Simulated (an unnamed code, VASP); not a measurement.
# Al27N26 (V_N) in two plane-wave programs

One calculation is typed for both programs; each brings its own data sets. How far apart do they land? The cell is taken from a series of runs on this material, whose earlier steps may have relaxed, scaled, displaced or heated it; both programs get it as it stands.

Program: the unnamed code. Level of theory: plane waves, with VASP 6.6.1 beside it; HSE06. Results are calculated unless marked as measured.

**1. The starting structure**

The cell holds 53 atoms: 27 Al and 26 N. Its edges and angles: a = 9.339 Å, b = 9.339 Å, c = 9.339 Å, α = 60.0°, β = 60.0°, γ = 60.0°. It derives from AlN (AlN (F-43m)). Nearest the centre at fractional (0.417, 0.417, 0.417): Al14 at 1.97 Å, Al15 at 1.97 Å, Al23 at 1.98 Å, Al17 at 1.98 Å, N38 at 3.10 Å, N32 at 3.10 Å, N39 at 3.11 Å, N33 at 3.11 Å. The cell carries charge +1.

Structure file:

```xyz
53
Lattice="0.0000 6.6037 6.6037 6.6037 0.0000 6.6037 6.6037 6.6037 0.0000" Properties=species:S:1:pos:R:3 pbc="T T T"
Al    6.6036    6.6021    0.0030
Al    2.2034    2.2019    0.0150
Al    4.4070    4.4056    0.0030
Al    2.2035    0.0104    2.2066
Al    4.3950    2.2020    2.2065
Al    6.6051   11.0078    8.7990
Al   11.0108    6.6022    4.4101
Al    6.6051    8.7943   11.0123
Al    8.8185   11.0077   11.0124
Al    0.0118    2.2020    2.2066
Al    2.2034    4.3935    2.2066
Al   11.0091    6.6037    8.7990
Al    2.2034    2.2020    4.3981
Al    4.3652    4.3637    4.3683
Al    6.6455    6.6440    4.3682
Al   11.0092    8.7943    6.6082
Al    6.6455    4.3636    6.6486
Al    8.8185    6.6036    6.6082
Al    6.6035   11.0094    4.4101
Al    8.7958    6.6036   11.0123
Al   11.0092    8.8170   11.0124
Al    8.7958   11.0077    6.6082
Al    4.3650    6.6439    6.6486
Al    6.6051    8.8171    6.6081
Al   11.0092   11.0077    8.8217
Al    6.6051    6.6036    8.8216
Al    8.8071    8.8057    8.8102
N     1.1030    1.1015    1.1062
N     3.3039    3.3025    1.1061
N     5.5053    5.5039    1.1064
N     3.3039    1.1016    3.3070
N     5.5118    3.3056    3.3102
N     7.7036    5.4973    3.3102
N     5.5053    1.1018    5.5085
N     7.7036    3.3055    5.5020
N     9.9074    5.5039    5.5084
N     1.1029    3.3025    3.3070
N     3.3070    5.5103    3.3102
N     5.4987    7.7021    3.3103
N     3.3070    3.3056    5.5149
N     7.7036    7.7021    5.5149
N     5.4987    3.3056    7.7067
N     7.7035    5.5103    7.7066
N     9.9076    7.7052    7.7098
N     1.1031    5.5039    5.5084
N     3.3070    7.7020    5.5020
N     5.5052    9.9060    5.5084
N     3.3070    5.4973    7.7067
N     5.5118    7.7021    7.7066
N     7.7067    9.9061    7.7098
N     5.5052    5.5039    9.9105
N     7.7067    7.7052    9.9107
N     9.9075    9.9061    9.9107
```

**2. VASP: single point, HSE06**

With cell and atoms fixed, the geometry can't cause a difference; cores, projectors, grids and the points listed under the comparison can.

Lines of VASP's logs that name or quote its potential files are left out.

The run reads the wave functions of an earlier VASP run, which isn't shown here.

The input, INCAR:

```
SYSTEM = Al27N26
PREC = Accurate
ENCUT = 520
EDIFF = 1E-06
NELM = 100
ISMEAR = -1
SIGMA = 0.01
LREAL = Auto
ALGO = Normal
LHFCALC = .TRUE.
AEXX = 0.25
GGA = PE
HFSCREEN = 0.208
LASPH = .TRUE.
NELECT = 210
NBANDS = 142
ISPIN = 2
MAGMOM = 0 0 0 0 0 0 0 0 0 0 0 0 0 0 0 0 0 0 0 0 0 0 0 0 0 0 0 0 0 0 0 0 0 0 0 0 0 0 0 0 0 0 0 0 0 0 0 0 0 0 0 0 0
PRECFOCK = Fast
LORBIT = 11
LWAVE = .FALSE.
LCHARG = .FALSE.
ISIF = 2
NUPDOWN = 0
```

The input, POSCAR:

```
Al27N26
1.0
    0.0000000000      6.6037493708      6.6037493708
    6.6037493708      0.0000000000      6.6037493708
    6.6037493708      6.6037493708      0.0000000000
Al N
27 26
Direct
    0.0001205220      0.0003369184      0.9996351383
    0.0010248713      0.0012470018      0.3324114334
    0.0001182272      0.0003296733      0.6670215243
    0.0010201928      0.3331204737      0.0005503368
    0.0010185512      0.3331091364      0.3324282562
    0.9995539512      0.3328652778      0.6673415669
    0.0001135394      0.6677058821      0.9996481033
    0.9995511846      0.6680379422      0.3321682294
    0.9995540776      0.6680461861      0.6673369120
    0.3328989458      0.0012445864      0.0005412773
    0.3328916722      0.0012446228      0.3324170672
    0.3326531871      0.9997731937      0.6673325961
    0.3328912355      0.3331098367      0.0005553558
    0.3306361166      0.3308580502      0.3301592758
    0.3306191392      0.3308480248      0.6754800305
    0.3326451955      0.6680353420      0.9990752799
    0.3306256444      0.6761703056      0.3301458999
    0.3326392940      0.6680372453      0.6673417463
    0.6674961622      0.0003252282      0.9996414046
    0.6678160841      0.9997695329      0.3321669789
    0.6678231827      0.9997718014      0.6673347341
    0.6678146916      0.3328578320      0.9990760960
    0.6759464690      0.3308521171      0.3301408749
    0.6678155732      0.3328500474      0.6673475624
    0.6678241816      0.6680384937      0.9990678671
    0.6678155733      0.6680295379      0.3321692950
    0.6669563422      0.6671697298      0.6664829591
    0.0836448076      0.0838623456      0.0831582197
    0.0836348792      0.0838534460      0.4164528572
    0.0836636773      0.0838764821      0.7497830039
    0.0836367431      0.4171375723      0.0831724536
    0.0835892280      0.4176684470      0.4169766547
    0.0835833528      0.4176747820      0.7488709252
    0.0836588293      0.7504813501      0.0831834425
    0.0835855720      0.7495722108      0.4169697320
    0.0836517263      0.7504763932      0.7497952247
    0.4169234649      0.0838513430      0.0831638942
    0.4174525603      0.0838104820      0.4169660603
    0.4174589643      0.0838097454      0.7488610762
    0.4174480225      0.4176706888      0.0831098052
    0.4174461231      0.4176682273      0.7488743119
    0.4174573363      0.7495676099      0.0831022079
    0.4174441779      0.7495629030      0.4169750721
    0.4169978881      0.7504975962      0.7497983507
    0.7502687832      0.0838691269      0.0831760715
    0.7493472473      0.0838119701      0.4169647353
    0.7502658548      0.0838632599      0.7497885311
    0.7493466503      0.4176725132      0.0831030762
    0.7493376662      0.4176610369      0.4169791593
    0.7502771665      0.4172142511      0.7497979996
    0.7502632377      0.7504706392      0.0831836353
    0.7502771113      0.7504929467      0.4165213935
    0.7502780157      0.7504971251      0.7497915308
```

The input, KPOINTS:

```
Automatic mesh
0
Gamma
1 1 1
0 0 0
```

The projector-augmented-wave data sets are Al and N (PBE family, release 64).

Run with:

```bash
export OMP_NUM_THREADS=3
mpirun -np 1 vasp_gam
```

Numbers of over 12 decimals in the logs are rounded to 6 here.

The log of the run:

```text
[banner, memory and clock lines left out]
running    1 mpi-ranks, on    1 nodes
[...]
Offloading initialized ...    1 GPUs detected
[...]
LDA part: xc-table for (Slater+PW92), standard interpolation
 found WAVECAR, reading the header
 POSCAR, INCAR and KPOINTS ok, starting setup
[...]
reading WAVECAR
 the WAVECAR file was read successfully
 initial charge from wavefunction
 entering main loop
       N       E                     dE             d eps       ncg     rms          rms(c)
DAV:   1    -0.459170259394E+03   -0.45917E+03   -0.12916E+01   736   0.879E+00    0.440E+01
DAV:   2    -0.459251849824E+03   -0.81590E-01   -0.30406E-01   624   0.144E+00    0.293E+01
DAV:   3    -0.459236206355E+03    0.15643E-01   -0.63878E-03   640   0.238E-01    0.177E+01
DAV:   4    -0.459229719946E+03    0.64864E-02   -0.30575E-03   650   0.129E-01    0.105E+01
[...]
DAV:   9    -0.459226796940E+03    0.20922E-04   -0.74312E-06   624   0.828E-03    0.678E-01
DAV:  10    -0.459226791412E+03    0.55282E-05   -0.26757E-06   416   0.527E-03    0.394E-01
DAV:  11    -0.459226790630E+03    0.78182E-06   -0.15653E-06   352   0.397E-03
   1 F= -.45922679E+03 E0= -.45922679E+03  d E =-.532902E-13  mag=     0.0000
```

From OUTCAR (step 2):

```text
  FREE ENERGIE OF THE ION-ELECTRON SYSTEM (eV)
  ---------------------------------------------------
  free  energy   TOTEN  =      -459.2267906299 eV

  energy  without entropy=     -459.2267906299  energy(sigma->0) =     -459.22679063

 magnetization (x)
# of ion       s       p       d       tot
------------------------------------------
    1        0.000  -0.000   0.000  -0.000
    2       -0.000  -0.000   0.000  -0.000
    3       -0.000  -0.000   0.000  -0.000
    4       -0.000   0.000   0.000  -0.000
    5       -0.000   0.000   0.000  -0.000
    6       -0.000  -0.000   0.000  -0.000
    7       -0.000  -0.000   0.000  -0.000
    8       -0.000  -0.000   0.000  -0.000
    9       -0.000   0.000   0.000   0.000
   10        0.000   0.000   0.000   0.000
   11        0.000   0.000   0.000   0.000
   12        0.000  -0.000   0.000   0.000
   13        0.000   0.000   0.000   0.000
[...]
--------------------------------------------------
tot          0.000   0.000   0.000   0.000
```

The run ends at a pressure of -7.85 GPa, with forces up to 0.25 eV/Å.

[end of part 1 of 2]

[Lines on the potential files, build, host, timing and source positions are cut from VASP's logs without a mark.]

[Logs are printed without paths, hosts, clocks, repeated set-up lines and the standing remarks that a program may print on its own settings, such as how far it seeks lower states.]

[Hosts, paths, dates, database ids (printed as entryN), source tags and the programs' standing remarks are cut or masked in the printed files.]

[VASP runs that did not converge can be left out without a line of their own.]
